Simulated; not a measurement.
**Property card for ZnCd3S4**

The calculation used DFT PBE, scalar-relativistic, plane waves, PAW.

Cutoff 420 eV; k points 8×8×4 on the computed 8-atom cell (Γ-centred); Gaussian smearing, width 0.02 eV; no spin polarisation.

The structure is relaxed at this level of theory with its symmetry kept, and needn't be the ground state of this composition.

Space group P-4m2 (No. 115), tetragonal, a = 4.087 Å, c = 11.708 Å. Zn is surrounded by 4 S at 2.40 Å; around Cd on a site of symmetry 2mm lie 4 S at 2.55–2.56 Å; Cd on a site of symmetry -4m2 has 4 S at 2.55 Å; S on its first site has 4 Cd at 2.55 Å; around S on its second site lie 2 Zn at 2.40 Å and 2 Cd at 2.56 Å.

```json
{"Volume per atom": "24.45 Å³", "Formation energy from the elements' standard states (uncorrected)": "-0.686 eV/atom", "Kohn–Sham band gap": "1.17 eV", "Orbital (Löwdin) character of the top 1 eV of the valence band": "S 3p 90 %", "Orbital (Löwdin) character of the lowest 1 eV of the conduction band": "Cd 5s 47 %, S 3p 21 %, S 3s 20 %, Zn 4s 9 %", "Bader charge by site (e)": "Zn (1 in the cell) 0.89, Cd (2 in the cell) 0.85, Cd (1 in the cell) 0.85, S (2 in the cell) -0.86, S (2 in the cell) -0.87"}
```

The cell was found from a structure generator's guess, not taken from experiment. Kohn–Sham gaps at this level usually fall short of measured ones. Löwdin shares on free-atom orbitals overweight diffuse shells in the empty bands.

Wall times with 8 atoms in the input, where recorded: PBE cell relaxation, 4.1 min; PBE single point, 6.9 min. They ran on one thread of Intel Xeon Platinum 8259CL (Skylake/Cascade Lake). The times give a sense of scale, and aren't a controlled comparison. The hosts were shared, so the times are rough. The program was a development build.
